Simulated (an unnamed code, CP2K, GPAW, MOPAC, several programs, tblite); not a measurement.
**TlSbTe2 from cheap methods to r2SCAN**

Aim: run TlSbTe2 through methods of unlike cost and see what each gets.

Computed with MOPAC, tblite, CP2K, GPAW, the unnamed code (versions at each run) (no spin polarisation, static lattice; gaps from single points on the cell relaxed beforehand with r²SCAN, unless a step's input says otherwise).

4 further runs of the same task are left out: 4 set aside as unsound or not needed.

## (1) The structure to begin with

The structure is trigonal, space group R-3m (No. 166). The conventional cell has a = 4.469 Å, b = 4.469 Å, c = 23.710 Å, α = 90.00°, β = 90.00°, γ = 120.00°. Around Tl (site symmetry -3m) lie 6 Te at 3.41 Å. Sb (site symmetry -3m) is surrounded by 6 Te at 3.10 Å. Around Te (site symmetry 3m) lie 3 Sb at 3.10 Å and 3 Tl at 3.41 Å.

Coordinates:

```
CELL_PARAMETERS angstrom
2.23456 1.29012 7.90317
-2.23456 1.29012 7.90317
0.00000 -2.58024 7.90317
ATOMIC_POSITIONS crystal
Tl 0.00000 0.00000 0.00000
Sb 0.50000 0.50000 0.50000
Te 0.23920 0.23920 0.23920
Te 0.76080 0.76080 0.76080
```

The structure type (I-III-VI2 or I-V-VI2 ordering on rocksalt lattice) is imposed and need not be the compound's stable one.

**Question.** The methods are PM7, GFN1-xTB (tblite), PBE/DZVP, PBE/single-zeta, PBE/SZV, coarse PBE, GLLB-SC, PBE, r2SCAN. What gap does r2SCAN give on this cell, and which other methods (full PBE left aside) come nearest to r2SCAN and farthest in gap, volume and bulk modulus?

| quantity | value |
| --- | --- |
| r2SCAN | gap 0.31 eV, 34.18 Å³/atom, B₀ 40 GPa |
| gap: nearest and farthest of the other methods | coarse PBE (-0.14 eV), GFN1-xTB (tblite) (+0.84 eV) |
| volume: nearest and farthest of the other methods | PBE/DZVP (+3.3 %), GFN1-xTB (tblite) (-11.7 %) |
| bulk modulus: nearest and farthest of the other methods | PBE/SZV (-6 %), GFN1-xTB (tblite) (+127 %) |

What this shows: For the gap, of the 6 methods compared (full PBE left aside), coarse PBE comes nearest to r2SCAN and GFN1-xTB (tblite) is farthest. For the volume, of the 3 methods compared (full PBE left aside), PBE/DZVP comes nearest to r2SCAN and GFN1-xTB (tblite) is farthest. For the bulk modulus, of the 3 methods compared (full PBE left aside), PBE/SZV comes nearest to r2SCAN and GFN1-xTB (tblite) is farthest. A minimal basis or a coarse cutoff and mesh shifts results by its own error, so closeness to r2SCAN can be chance. Cluster runs see only the k-points that fold onto the zone centre, so their gaps can miss the band edges. GLLB-SC is compared with its derivative discontinuity added. PM7 ended in an unphysical state and is left out of the comparison. No volume is given for PBE/single-zeta, coarse PBE, which can hide a larger miss. CPU times on this cell: r2SCAN, 26 s. r2SCAN is a yardstick, not the truth: it usually gives gaps below the measured ones. Spin-orbit coupling is left out throughout, and with elements this heavy it can close so small a gap.

Hardware for the timed runs behind this: 1 to 2 threads of Arm Neoverse V1. The hosts were shared, and the unnamed code was a development build.
